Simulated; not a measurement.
Start of a relaxation of Si3Ge2:

```cif
data_structure
_symmetry_space_group_name_H-M 'R-3m:H'
_symmetry_Int_Tables_number 166
_cell_length_a 3.9000
_cell_length_b 3.9000
_cell_length_c 47.7500
_cell_angle_alpha 90.000
_cell_angle_beta 90.000
_cell_angle_gamma 120.000
_cell_volume 628.97
loop_
_atom_site_label
_atom_site_type_symbol
_atom_site_symmetry_multiplicity
_atom_site_Wyckoff_symbol
_atom_site_fract_x
_atom_site_fract_y
_atom_site_fract_z
_atom_site_occupancy
Si1 Si 6 c 0.00000 0.00000 0.22500 1
Si2 Si 6 c 0.00000 0.00000 0.17500 1
Si3 Si 6 c 0.33333 0.66667 0.24167 1
Ge1 Ge 6 c 0.00000 0.00000 0.02500 1
Ge2 Ge 6 c 0.33333 0.66667 0.29167 1
```

These are results of DFT PBE, scalar-relativistic, plane waves, PAW, not measurements. Cutoff 420 eV, Gaussian smearing, Γ-centred meshes. Cell and atoms relax first on a coarse mesh, the cell is then made exact in the group found at 0.06 to 0.08 Å, and last on a converged mesh; the steps can't lower the symmetry of their start. No spin polarisation.

A guess keeps its type if space group and coordination stay and the shape of the cell changes little (axis ratios within about 15 %, angles within 6°); the volume may change.

Q: Does it keep its structure type, or change into something else?

A: It keeps its type. The symmetry stays R-3m (No. 166). The volume per atom grows by 3.5 %, from 21.0 to 21.7 Å³. The shortest distance goes from 2.39 Å (Si–Ge, Ge–Ge and Si–Si) to 2.37 Å (Si–Si). The ratio c/a of the conventional cell changes by a factor of 1.00. Counting neighbours within 15 % of an atom's shortest distance, the start has Ge 4, Si 4 and the end Ge 4, Si 4.

The zero of energy is the elements' standard structures at the same level; no fitted shifts are applied.

Q: At what energy does it end?

A: +0.017 eV/atom. The formation energy is too near zero to say whether this cell lies below the elements.

The last run used a 12×12×12 mesh for its 10-atom cell and Gaussian smearing of 0.01 eV. Symmetry constrained the relaxation, so the result can be a saddle point.

Time and hardware: of two of the runs behind this (PBE cell relaxation; inputs of 10 atoms), the shorter needed 59 s of wall time and the longer 8.7 min, on one thread of Arm Neoverse V2. Launch command: `dft run input.yaml --threads 1 --pin off --max-ram 2560MiB --backend cpu --events-out ev --progress --plain --runs-dir out`. The hosts were shared, so the times are rough. The program was a development build.
